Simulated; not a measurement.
## Rb, dhcp: geometry optimisation

Method: DFT, revPBE, plane waves (420 eV) with PAW, scalar-relativistic. (PAW data from PBE, frozen cores regenerated.)

k-point mesh 7×7×2, Fermi-Dirac smearing 0.1 eV, no spin polarisation. Cell and atoms relax.

Starting structure:

```yaml
crystal:
  lattice:
    - [4.9756623956, 0.0, 0.0]
    - [-2.4878311978, 4.3090500353, 0.0]
    - [0.0, 0.0, 16.2505133842]
  atoms:
    - { symbol: Rb, position: [0.0, 0.0, 0.0] }
    - { symbol: Rb, position: [0.0, 0.0, 0.5] }
    - { symbol: Rb, position: [0.3333333333, 0.6666666667, 0.25] }
    - { symbol: Rb, position: [0.6666666667, 0.3333333333, 0.75] }
hamiltonian:
  xc: revpbe
  pseudopotentials:
    kind: paw
    paw:
      Rb: "pseudopotentials/Rb.paw"
basis:
  ecutwfc: 420
  fft_grid_basis: typed
kpoints:
  mp_grid: { grid: [7, 7, 2], shift: [0, 0, 0] }
magnetization:
  spin_polarized: false
scf:
  occupations: { method: fermi_dirac, width: 0.1 }
relax:
  max_steps: 60
  f_tol: 0.01
  cell: {}
```

Problem. What cell does the relaxation end in?

Solution. P6_3/mmc with a = 5.183 Å, c = 17.108 Å (c/a = 3.301); 99.49 Å³ per atom against 87.10 at the start (14.2 %).

Problem. How much energy does the relaxation gain?

Solution. 14.6 meV per atom.

Path of the relaxation (the plane waves are chosen anew near the end, which can shift the energy a little):

| step | E − E(final) (meV/atom) | V (Å³/atom) | P (GPa) | max force (eV/Å) |
| --- | --- | --- | --- | --- |
| 0 | 14.56 | 87.104 | 0.41 | 0.000 |
| 1 | 11.35 | 88.451 | 0.35 | 0.000 |
| 2 | 0.27 | 97.902 | 0.05 | 0.000 |
| 3 | 0.02 | 99.485 | 0.01 | 0.000 |
| 4 | 0.00 | 99.485 | 0.01 | 0.000 |

The revPBE relaxation behind this (4 atoms in its input) took 15 s of wall time on 2 threads (processor not recorded). The program was a development build.
